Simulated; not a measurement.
# Nickel, fcc under r²SCAN: how the plane-wave cutoff moves the result

A convergence test of the plane-wave cutoff. The geometry was relaxed under r²SCAN beforehand and stays fixed; 9 values are run, from 150 to 800 eV. Wanted are the values from which on the energy stays within 10 and 1 meV/atom, and the pressure within 0.5 GPa, of the last run. Within the series other settings stay, but some runs also write fields, which adds to their time. The moments start as that relaxation left them.

Computed with an electronic-structure code (DFT r²SCAN, plane waves with PAW, scalar-relativistic, unless a step says otherwise).

## 1. Starting point

The structure is cubic, space group Fm-3m (No. 225). The conventional cell has a = 3.476 Å, b = 3.476 Å, c = 3.476 Å, α = 90.00°, β = 90.00°, γ = 90.00°. Ni (site symmetry m-3m) is surrounded by 12 Ni at 2.46 Å.

Coordinates:

```cif
data_structure
_symmetry_space_group_name_H-M 'Fm-3m'
_symmetry_Int_Tables_number 225
_cell_length_a 3.4761
_cell_length_b 3.4761
_cell_length_c 3.4761
_cell_angle_alpha 90.000
_cell_angle_beta 90.000
_cell_angle_gamma 90.000
_cell_volume 42.00
loop_
_atom_site_label
_atom_site_type_symbol
_atom_site_symmetry_multiplicity
_atom_site_Wyckoff_symbol
_atom_site_fract_x
_atom_site_fract_y
_atom_site_fract_z
_atom_site_occupancy
Ni1 Ni 4 a 0.00000 0.00000 0.00000 1
```

Starting moments (μB): +0.81.

## 2. The usual settings first

File input.yaml:

```yaml
crystal:
  lattice:
    - [0.0, 1.7380692641, 1.7380692641]
    - [1.7380692641, 0.0, 1.7380692641]
    - [1.7380692641, 1.7380692641, 0.0]
  atoms:
    - { symbol: Ni, position: [0.0, 0.0, 0.0], spin: 0.807 }
hamiltonian:
  xc: r2scan
  pseudopotentials:
    kind: paw
    paw:
      Ni: "pseudopotentials/Ni.paw"
basis:
  ecutwfc: 500
  fft_grid_basis: typed
kpoints:
  mp_grid: { grid: [25, 25, 25], shift: [0, 0, 0] }
magnetization:
  spin_polarized: true
scf:
  occupations: { method: fermi_dirac, width: 0.05 }
  lower_state_search: "off"
output:
  stress: true
  write_density: true
  write_potential: true
  elf: true
  volumetric_format: npy
```

On the command line:

```console
$ dft run input.yaml --threads 2 --pin off --max-ram 5120MiB --backend cpu --events-out ev --progress --plain --runs-dir out
```

## 3. Cutoff 150 eV

The run at 150 eV.

Changes to input.yaml since step 2:

```diff
@@ -14,6 +14,6 @@
 basis:
-  ecutwfc: 500
+  ecutwfc: 150
   fft_grid_basis: typed
 kpoints:
-  mp_grid: { grid: [25, 25, 25], shift: [0, 0, 0] }
+  mp_grid: { grid: [15, 15, 15], shift: [0, 0, 0] }
 magnetization:
@@ -25,5 +25 @@
   stress: true
-  write_density: true
-  write_potential: true
-  elf: true
-  volumetric_format: npy
```

## 4. Cutoff 200 eV

The run at 200 eV.

Changes to input.yaml since step 3:

```diff
@@ -14,3 +14,3 @@
 basis:
-  ecutwfc: 150
+  ecutwfc: 200
   fft_grid_basis: typed
```

## 5. Cutoff 250 eV

The run at 250 eV.

Changes to input.yaml since step 4:

```diff
@@ -14,3 +14,3 @@
 basis:
-  ecutwfc: 200
+  ecutwfc: 250
   fft_grid_basis: typed
@@ -25 +25,5 @@
   stress: true
+  write_density: true
+  write_potential: true
+  elf: true
+  volumetric_format: npy
```

## 6. Cutoff 300 eV

The run at 300 eV.

Changes to input.yaml since step 5:

```diff
@@ -14,3 +14,3 @@
 basis:
-  ecutwfc: 250
+  ecutwfc: 300
   fft_grid_basis: typed
@@ -25,5 +25 @@
   stress: true
-  write_density: true
-  write_potential: true
-  elf: true
-  volumetric_format: npy
```

## 7. Cutoff 350 eV

The run at 350 eV.

Changes to input.yaml since step 6:

```diff
@@ -14,3 +14,3 @@
 basis:
-  ecutwfc: 300
+  ecutwfc: 350
   fft_grid_basis: typed
```

## 8. Cutoff 420 eV

The run at 420 eV.

Changes to input.yaml since step 7:

```diff
@@ -14,3 +14,3 @@
 basis:
-  ecutwfc: 350
+  ecutwfc: 420
   fft_grid_basis: typed
```

## 9. Cutoff 500 eV

The run at 500 eV.

Changes to input.yaml since step 8:

```diff
@@ -14,3 +14,3 @@
 basis:
-  ecutwfc: 420
+  ecutwfc: 500
   fft_grid_basis: typed
@@ -25 +25,5 @@
   stress: true
+  write_density: true
+  write_potential: true
+  elf: true
+  volumetric_format: npy
```

## 10. Cutoff 600 eV

The run at 600 eV.

Changes to input.yaml since step 9:

```diff
@@ -14,3 +14,3 @@
 basis:
-  ecutwfc: 500
+  ecutwfc: 600
   fft_grid_basis: typed
```

## 11. Cutoff 800 eV

The run at 800 eV.

Changes to input.yaml since step 10:

```diff
@@ -14,3 +14,3 @@
 basis:
-  ecutwfc: 600
+  ecutwfc: 800
   fft_grid_basis: typed
@@ -25,5 +25 @@
   stress: true
-  write_density: true
-  write_potential: true
-  elf: true
-  volumetric_format: npy
```

(Steps that only read results are left out.)

Q: Predict the outcome of this session.

The runs gave:

```
                                                                      quantity                                value
                                   E(σ → 0) stays within 10 meV/atom of 800 eV                       from 420 eV on
                                              E(σ → 0) stays within 1 meV/atom                       from 600 eV on
                                                 pressure stays within 0.5 GPa                       from 350 eV on
                                                            pressure at 800 eV                             0.04 GPa
                                               CPU time, dearest over cheapest                                  4.9
run at the usual settings (mesh 25×25×25 against the series' 15×15×15, 500 eV)  +3.5 meV/atom from 800 eV, 0.41 GPa
```

**Reading.** At 150 eV the energy differs by +90057 meV/atom and the pressure by +301.4 GPa. The energy falls at each step up in cutoff, as the variational principle asks. Total energies within 1 meV/atom need 600 eV; differences between like structures often settle sooner. The largest moment goes from 0.78 μB at 800 eV to 0.00 μB at 150 eV. The cell taken over is 4 % smaller than the measured one (10.94 Å³/atom, COD).

Time and hardware: 10 timed runs behind this took 1.4 to 14 s of wall time each (median 2.8 s), on 2 threads of Intel Xeon Platinum 8488C (Sapphire Rapids). The hosts were shared, so the times are rough. The program was a development build.
